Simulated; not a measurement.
A relaxation computed with an electronic-structure code, from input to last step.

```yaml
crystal:
  lattice:
    - [5.5491522131, 0.0, 0.0]
    - [0.0, 5.5491522131, 0.0]
    - [0.0, 0.0, 5.5491522131]
  atoms:
    - { symbol: Os, position: [0.0, 0.5, 0.25], spin: 0.42 }
    - { symbol: Os, position: [0.0, 0.5, 0.75], spin: 0.42 }
    - { symbol: Os, position: [0.25, 0.0, 0.5], spin: 0.42 }
    - { symbol: Os, position: [0.75, 0.0, 0.5], spin: 0.42 }
    - { symbol: Os, position: [0.5, 0.75, 0.0], spin: 0.42 }
    - { symbol: Os, position: [0.5, 0.25, 0.0], spin: 0.42 }
    - { symbol: I, position: [0.0, 0.0, 0.0] }
    - { symbol: I, position: [0.5, 0.5, 0.5] }
basis:
  ecutwfc: 420
kpoints:
  mp_grid: { grid: [4, 4, 4] }
hamiltonian:
  xc: pbe
scf:
  occupations: { method: gaussian, width: 0.1 }
  lower_state_search: "off"
output:
  forces: true
  stress: true
  eigenvalues: true
  populations: true
magnetization:
  spin_polarized: true
relax:
  adjacent_minimum: "off"
  f_tol: 0.04
  max_steps: 70
  cell: { stress_tol: 0.4 }
```

```bash
dft run input.yaml --threads 1 --pin off --max-ram 2560MiB --backend cpu --events-out ev --progress --plain --runs-dir out
```

All numbers below come from an electronic-structure code, DFT PBE, scalar-relativistic, plane waves, PAW.

Of 6 frames 6 are shown, positions in Å and forces in eV/Å; the SCF threshold varies from step to step. Steps run on the plane waves of an earlier cell, with a Pulay correction in the pressure. The basis is chosen afresh for the last frame, the zero of the energies, and at times for earlier ones too; energy and pressure step there, also at an unchanged geometry.

```xyz
8
Lattice="5.5492 0.0000 0.0000 0.0000 5.5492 0.0000 0.0000 0.0000 5.5492" Properties=species:S:1:pos:R:3:forces:R:3 pbc="T T T" step=1 free_energy_over_end_meV_per_atom=452.28 pressure_GPa=-26.97
Os    0.0000    2.7746    1.3873    0.0000    0.0000    0.0000
Os    0.0000    2.7746    4.1619    0.0000    0.0000    0.0000
Os    1.3873    0.0000    2.7746    0.0000    0.0000    0.0000
Os    4.1619    0.0000    2.7746    0.0000    0.0000    0.0000
Os    2.7746    4.1619    0.0000    0.0000    0.0000    0.0000
Os    2.7746    1.3873    0.0000    0.0000    0.0000    0.0000
I     0.0000    0.0000    0.0000    0.0000    0.0000    0.0000
I     2.7746    2.7746    2.7746    0.0000    0.0000    0.0000
8
Lattice="5.2786 0.0000 0.0000 0.0000 5.2786 0.0000 0.0000 0.0000 5.2786" Properties=species:S:1:pos:R:3:forces:R:3 pbc="T T T" step=2 free_energy_over_end_meV_per_atom=55.05 pressure_GPa=-12.94
Os    0.0000    2.6393    1.3197    0.0000    0.0000    0.0000
Os    0.0000    2.6393    3.9590    0.0000    0.0000    0.0000
Os    1.3197    0.0000    2.6393    0.0000    0.0000    0.0000
Os    3.9590    0.0000    2.6393    0.0000    0.0000    0.0000
Os    2.6393    3.9590    0.0000    0.0000    0.0000    0.0000
Os    2.6393    1.3197    0.0000    0.0000    0.0000    0.0000
I     0.0000    0.0000    0.0000    0.0000    0.0000    0.0000
I     2.6393    2.6393    2.6393    0.0000    0.0000    0.0000
8
Lattice="5.0711 0.0000 0.0000 0.0000 5.0711 0.0000 0.0000 0.0000 5.0711" Properties=species:S:1:pos:R:3:forces:R:3 pbc="T T T" step=3 free_energy_over_end_meV_per_atom=23.70 pressure_GPa=10.86
Os    0.0000    2.5355    1.2678    0.0000    0.0000    0.0000
Os    0.0000    2.5355    3.8033    0.0000    0.0000    0.0000
Os    1.2678    0.0000    2.5355    0.0000    0.0000    0.0000
Os    3.8033    0.0000    2.5355    0.0000    0.0000    0.0000
Os    2.5355    3.8033    0.0000    0.0000    0.0000    0.0000
Os    2.5355    1.2678    0.0000    0.0000    0.0000    0.0000
I     0.0000    0.0000    0.0000    0.0000    0.0000    0.0000
I     2.5355    2.5355    2.5355    0.0000    0.0000    0.0000
8
Lattice="5.1617 0.0000 0.0000 0.0000 5.1617 0.0000 0.0000 0.0000 5.1617" Properties=species:S:1:pos:R:3:forces:R:3 pbc="T T T" step=4 free_energy_over_end_meV_per_atom=-1.12 pressure_GPa=-1.26
Os    0.0000    2.5808    1.2904    0.0000    0.0000    0.0000
Os    0.0000    2.5808    3.8712    0.0000    0.0000    0.0000
Os    1.2904    0.0000    2.5808    0.0000    0.0000    0.0000
Os    3.8712    0.0000    2.5808    0.0000    0.0000    0.0000
Os    2.5808    3.8712    0.0000    0.0000    0.0000    0.0000
Os    2.5808    1.2904    0.0000    0.0000    0.0000    0.0000
I     0.0000    0.0000    0.0000    0.0000    0.0000    0.0000
I     2.5808    2.5808    2.5808    0.0000    0.0000    0.0000
8
Lattice="5.1512 0.0000 0.0000 0.0000 5.1512 0.0000 0.0000 0.0000 5.1512" Properties=species:S:1:pos:R:3:forces:R:3 pbc="T T T" step=5 free_energy_over_end_meV_per_atom=-1.56 pressure_GPa=-0.01
Os    0.0000    2.5756    1.2878    0.0000    0.0000    0.0000
Os    0.0000    2.5756    3.8634    0.0000    0.0000    0.0000
Os    1.2878    0.0000    2.5756    0.0000    0.0000    0.0000
Os    3.8634    0.0000    2.5756    0.0000    0.0000    0.0000
Os    2.5756    3.8634    0.0000    0.0000    0.0000    0.0000
Os    2.5756    1.2878    0.0000    0.0000    0.0000    0.0000
I     0.0000    0.0000    0.0000    0.0000    0.0000    0.0000
I     2.5756    2.5756    2.5756    0.0000    0.0000    0.0000
8
Lattice="5.1512 0.0000 0.0000 0.0000 5.1512 0.0000 0.0000 0.0000 5.1512" Properties=species:S:1:pos:R:3:forces:R:3 pbc="T T T" step=6 free_energy_over_end_meV_per_atom=0.00 pressure_GPa=0.01
Os    0.0000    2.5756    1.2878    0.0000    0.0000    0.0000
Os    0.0000    2.5756    3.8634    0.0000    0.0000    0.0000
Os    1.2878    0.0000    2.5756    0.0000    0.0000    0.0000
Os    3.8634    0.0000    2.5756    0.0000    0.0000    0.0000
Os    2.5756    3.8634    0.0000    0.0000    0.0000    0.0000
Os    2.5756    1.2878    0.0000    0.0000    0.0000    0.0000
I     0.0000    0.0000    0.0000    0.0000    0.0000    0.0000
I     2.5756    2.5756    2.5756    0.0000    0.0000    0.0000
```

The start puts this composition into another compound's structure type, which needn't suit it. At the end the space group is Pm-3n (tolerance 0.05 Å).

Time: 3 min on 1 thread of Arm Neoverse V1, with other jobs on the host, peak memory 0.58 GiB.

The k mesh is coarse. Spin-orbit coupling is left out, which matters for the bands of heavy elements.